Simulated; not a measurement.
KYSe2, ordered on the rocksalt lattice (R-3m) with 4 atoms a cell, relaxed with r2SCAN, was run under altered settings. All numbers are computed, without spin polarisation but where a row says otherwise.

```
CELL_PARAMETERS angstrom
2.10014 1.21251 7.61039
-2.10014 1.21251 7.61039
0.00000 -2.42503 7.61039
ATOMIC_POSITIONS crystal
K 0.00000 0.00000 0.00000
Y 0.50000 0.50000 0.50000
Se 0.23543 0.23543 0.23543
Se 0.76457 0.76457 0.76457
```

The base run's other keys:
```yaml
kpoints:
  mp_grid: { grid: [4, 4, 4] }
hamiltonian:
  xc: hse06
scf:
  occupations: { method: fixed }
  n_extra_bands: 5
```

It takes 16 iterations with 2239 plane waves at 420 eV and 13 k points, and leaves a mean stress of +0.02 GPa. The gap over this mesh is 2.812 eV.

Outcomes, with energy and stress as changes against the base:

| setting | outcome | ΔF (meV/atom) | Δ mean stress (GPa) | gap on the mesh (eV) | iterations |
| --- | --- | --- | --- | --- | --- |
| PBE hybrid, exx coeff 0.05, omega 0.3 1/Å | converged | – | +0.5 | 2.064 | 10 |
| basis.ecutwfc: 120 | converged, warned | +28600 | +2.5 | 3.583 | 19 |
| magnetization.initial_magnetization: 6.0 | refused | – | – | – | – |

A dash marks a value that wasn't obtained or can't be compared. Stress is positive in compression.

- PBE hybrid, exx coeff 0.05, omega 0.3 1/Å. That is 5 % exact exchange, screened with ω = 0.3 1/Å, against HSE06's 25 % screened at 0.208 1/Å. The mean stress moves by +0.5 GPa and the gap on the mesh by -0.748 eV (to 2.064). Totals of different functionals aren't comparable.
- basis.ecutwfc: 120. 349 plane waves in place of 2239. The free energy moves by +28600 meV an atom, the mean stress by +2.5 GPa (single components by up to 17.3) and the gap on the mesh by +0.770 eV (to 3.583). The basis is too small: these are errors of the cutoff. Warned: cutoff below recommended.
- magnetization.initial_magnetization: 6.0. The program doesn't start. Error: inconsistent input (scf.occupations.method, magnetization): a σ = 0 step fill (method: fixed, or a smearing width below the step floor) with no hard lock on the total moment puts the same N_el/2 bands in each spin channel, which gives a total moment of zero, but the starting moments sum to +6.0000 μB […]

The runs are scalar-relativistic, without spin-orbit coupling.

The stress of a hybrid is loosely converged in these runs.
